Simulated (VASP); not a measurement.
# CdO (distorted wurtzite): one PBE single-point calculation in two programs

```
CELL_PARAMETERS angstrom
3.58170 0.02610 0.02040
-1.76830 3.11460 0.02550
0.03160 0.06370 5.61780
ATOMIC_POSITIONS crystal
Cd 0.35870 0.70540 0.98780
Cd 0.66870 0.35470 0.49840
O 0.34190 0.67690 0.38920
O 0.65520 0.32460 0.89520
```

The two codes use different PAW datasets and cutoffs. VASP's cell holds 36 valence electrons and the unnamed code's 52. The unnamed code's stress includes a Pulay correction; VASP's doesn't.

Cutoffs: 520 eV in VASP, 420 eV in the unnamed code. k meshes: 6×6×4 and 6×6×4.

```csv
,VASP,unnamed code
gap between bands v and c on the k mesh,0.10 eV,0.10 eV
least direct gap on the k mesh,0.10 eV,0.10 eV
pressure,10.7 GPa,9.1 GPa
largest force,2.12 eV/Å,1.97 eV/Å
```

Forces (eV/Å), VASP:

| atom | Fx | Fy | Fz |
| --- | --- | --- | --- |
| Cd | -0.357 | -1.964 | 0.723 |
| Cd | 0.552 | -0.431 | -0.024 |
| O | -0.560 | 0.429 | -0.200 |
| O | 0.365 | 1.967 | -0.500 |

unnamed code:

```json
{"atom": "Cd", "Fx": "-0.326", "Fy": "-1.818", "Fz": "0.686"}
{"atom": "Cd", "Fx": "0.512", "Fy": "-0.397", "Fz": "-0.036"}
{"atom": "O", "Fx": "-0.518", "Fy": "0.394", "Fz": "-0.176"}
{"atom": "O", "Fx": "0.332", "Fy": "1.821", "Fz": "-0.474"}
```

Time and hardware: the PBE single point behind this (4 atoms in its input) took 2 min on one MPI rank of Intel Xeon Platinum 8488C. Command: `mpirun -np 1 vasp_std`. The host was shared with other jobs.
